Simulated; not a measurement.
All numbers below come from DFT PBE, scalar-relativistic, plane waves, PAW, and for the lanthanide a 4f-in-core norm-conserving potential. All cells share a 660 eV cutoff and Γ-centred k meshes spaced at most about 0.3 Å⁻¹ (about 0.25 or finer for metals, 2π included). No spin polarisation in the final relaxations.

All energies are static (0 K, no zero-point motion). All come from trial cells, and lower structures may exist.

Question: Which of these relaxed structures of PrO is the lowest in energy?
A.

Space group Fm-3m (No. 225). a = 5.101 Å, b = 5.101 Å, c = 5.101 Å, α = 90.00°, β = 90.00°, γ = 90.00°
```json
{"atom": "Pr", "site": "4a", "symmetry": "m-3m", "x": "0.0000", "y": "0.0000", "z": "0.0000"}
{"atom": "O", "site": "4b", "symmetry": "m-3m", "x": "0.5000", "y": "0.0000", "z": "0.0000"}
```

B.

Space group F-43m (No. 216). a = 5.595 Å, b = 5.595 Å, c = 5.595 Å, α = 90.00°, β = 90.00°, γ = 90.00°
| atom | site | symmetry | x | y | z |
| --- | --- | --- | --- | --- | --- |
| Pr | 4a | -43m | 0.0000 | 0.0000 | 0.0000 |
| O | 4d | -43m | 0.2500 | 0.2500 | 0.7500 |

C.

Space group Pm-3m (No. 221). a = 3.132 Å, b = 3.132 Å, c = 3.132 Å, α = 90.00°, β = 90.00°, γ = 90.00°
```tsv
atom	site	symmetry	x	y	z
Pr	1a	m-3m	0.0000	0.0000	0.0000
O	1b	m-3m	0.5000	0.5000	0.5000
```

D.

Space group Cmmm (No. 65). a = 3.372 Å, b = 7.522 Å, c = 3.525 Å, α = 90.00°, β = 90.00°, γ = 90.00°
```csv
atom,site,symmetry,x,y,z
Pr,2c,mmm,0.5000,0.0000,0.5000
O,2a,mmm,0.0000,0.0000,0.0000
```

Answer: A. It has the rock salt type, space group Fm-3m (No. 225); the next, B, with the zinc blende type, space group F-43m (No. 216), lies 230 meV/atom higher. Counting O atoms around Pr (those within 1.25 times the shortest such distance or 1.15 times the sum of covalent radii, 1.27 where that leaves under three), the lowest has Pr 6 and the next has Pr 4.

In Fm-3m, F-43m, Cmmm, Pm-3m an odd number of valence electrons (the lanthanide is held trivalent, its 4f shell in the core) allows no gap without spin; another valence of the lanthanide, a larger cell or a magnetic state could open one. A magnetic state wasn't ruled out in cells without spin, among them F-43m, Pm-3m. Cells relaxed within their symmetry can be saddle points. Some candidate types were left out of the draw beforehand, so a known form may be missing.

The lanthanide is trivalent by construction, without f bands, f moments or other valences.

Cost: 4 of the runs behind this (PBE cell relaxation; inputs of 2 atoms) took 68 s to 11 min of wall time each, on one thread of Intel Xeon at 2.5 GHz (Skylake/Cascade Lake). Launch command: `dft run input.yaml --threads 1 --pin off --max-ram 2560MiB --backend cpu --events-out ev --progress --plain --runs-dir out`. The hosts were shared, and the program was a development build.
